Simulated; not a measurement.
Computed with an electronic-structure code, DFT PBE, scalar-relativistic, plane waves, PAW. Settings: cutoff 420 eV, Γ-centred meshes spaced at most about 0.3 Å⁻¹, and about 0.25 Å⁻¹ or finer for metals (2π included), Gaussian smearing. No spin polarisation.

All energies are static (0 K, no zero-point motion).

Compare these two cells of Si₂Sb₅Se, each relaxed at this level.

A. Space group P4mm (No. 99), tetragonal, a = 5.848 Å, c = 6.219 Å. Si is surrounded by 1 Sb at 2.67 Å and 4 Sb at 2.93 Å; Sb on a site of symmetry 4mm is surrounded by 5 Sb at 2.86–2.97 Å and 1 Sb at 3.36 Å; around Sb on a second site of symmetry 4mm lie 1 Sb at 2.86 Å, 4 Si at 2.93 Å and 1 Sb at 3.36 Å; around Sb on a site of symmetry 2mm lie 1 Si at 2.67 Å, 2 Se at 2.97 Å and 2 Sb at 2.97 Å; around Se lie 5 Sb at 2.80–2.97 Å and 1 Sb at 3.41 Å; 1 more site not described.

B. Space group P3m1 (No. 156), trigonal, a = 4.151 Å, c = 16.657 Å. Si on its first site is surrounded by 1 Si at 2.38 Å and 3 Sb at 2.67 Å; around Si on its second site lie 1 Si at 2.38 Å and 3 Se at 2.50 Å; around Sb on its first site lie 3 Si at 2.67 Å; Sb on its second site has 3 Sb at 2.89 Å; Se is surrounded by 3 Si at 2.50 Å; 3 more sites not described.

**Question.** Which form is favoured at zero pressure, and by what margin per atom?

**Answer.** B is lower, by 91 meV/atom. A has space group P4mm (No. 99), 26.6 Å³/atom and no gap on its mesh; B has space group P3m1 (No. 156), 31.1 Å³/atom and no gap. Counting Sb or Si atoms around Se (for each partner element, those within 1.25 times its shortest distance or 1.15 times the sum of covalent radii, where it is the nearest in units of that sum or under 1.3; a plus sign parts groups by distance over the sum of covalent radii), A has Se 5+1 and B has Se 3. A holds Sb–Sb nets (shortest 2.86 Å); B holds Si–Si pairs (shortest 2.38 Å) and Sb–Sb nets (shortest 2.89 Å). Even the lower one lies +0.09 eV/atom against the reference forms of the elements (uncorrected), so neither is stable at this level. Both come from invented guesses.

No dispersion correction is applied, so the spacing and binding between layers, chains or molecules are poorly described (P3m1), and this can change margins and order among such cells. Spin–orbit coupling, which can matter for Sb, is left out. Cells relaxed within their symmetry can be saddle points.
